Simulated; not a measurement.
NdP₂: start and end of a relaxation

The guess for NdP₂ was made by a generator: random cell by space group and Wyckoff sites (P6/mmm, No. 191). The dimensions are guesses.

POSCAR.start

```
Nd P
1.0
     3.83962    0.00000    0.00000
    -1.91981    3.32521    0.00000
     0.00000    0.00000    6.05881
Nd P
1 2
Direct
  0.00000 0.00000 0.00000
  0.00000 0.00000 0.28765
  0.00000 0.00000 0.71235
```

Level of theory: DFT PBE, scalar-relativistic, plane waves, PAW, and for the lanthanide a 4f-in-core norm-conserving potential. Cutoff 660 eV, Gaussian smearing, Γ-centred meshes. Cell and atoms relax first on a coarse mesh and then on a finer one. In between, the cell is made exact in the group found at 0.06 Å. In metals the finer mesh still leaves noise of several meV/atom or more. The steps can't lower the symmetry of their start. No spin polarisation.

POSCAR.end

```
Nd P
1.0
     3.73971    0.00000    0.00000
    -1.86986    3.23868    0.00000
     0.00000    0.00000    7.50352
Nd P
1 2
Direct
  0.00000 0.00000 0.00000
  0.00000 0.00000 0.37015
  0.00000 0.00000 0.62985
```

The symmetry stays P6/mmm (No. 191). The volume per atom grows by 17.5 %, from 25.8 to 30.3 Å³. The shortest distance goes from 1.74 Å (Nd–P) to 1.95 Å (P–P). The ratio c/a of the conventional cell changes by a factor of 1.27. The energy falls by about 6.1 eV/atom (the start's value is from the coarse mesh).

* Volume per atom: 30.29 Å³
* Density: 3.77 g/cm³
* Energy over the elements: +0.28 eV/atom
* Gap on the 12×12×6 mesh of the 3-atom cell: 0 eV (a metal)

Energies over the elements count from the elements' standard structures at the same level, with no fitted energy shifts. The references include black phosphorus. The separate elements lie lower, so it is unstable against them.

The last run used Gaussian smearing of 0.10 eV. An odd number of valence electrons (the lanthanide is held trivalent, its 4f shell in the core) allows no gap without spin; another valence of the lanthanide, a larger cell or a magnetic state could open one. The reference form of P is held partly by dispersion forces, which this level lacks. A structure relaxed within its symmetry needn't be a true minimum. In all, the 3 runs took 4.5 min on 1 thread of Intel(R) Xeon(R) Processor @ 2.50GHz (Skylake/Cascade Lake), on a shared host. Another cell of NdP2 relaxed alike, in P6/mmm, lies 1.09 eV/atom lower, so this cell isn't the stable form at this level.

The lanthanide is trivalent by construction, without f bands, f moments or other valences. The reference runs of the other elements, and any phases without the lanthanide, used 420 eV, which shifts energies against them by under 10 meV/atom. The lanthanide's reference is the lowest of its hcp, dhcp and fcc cells.
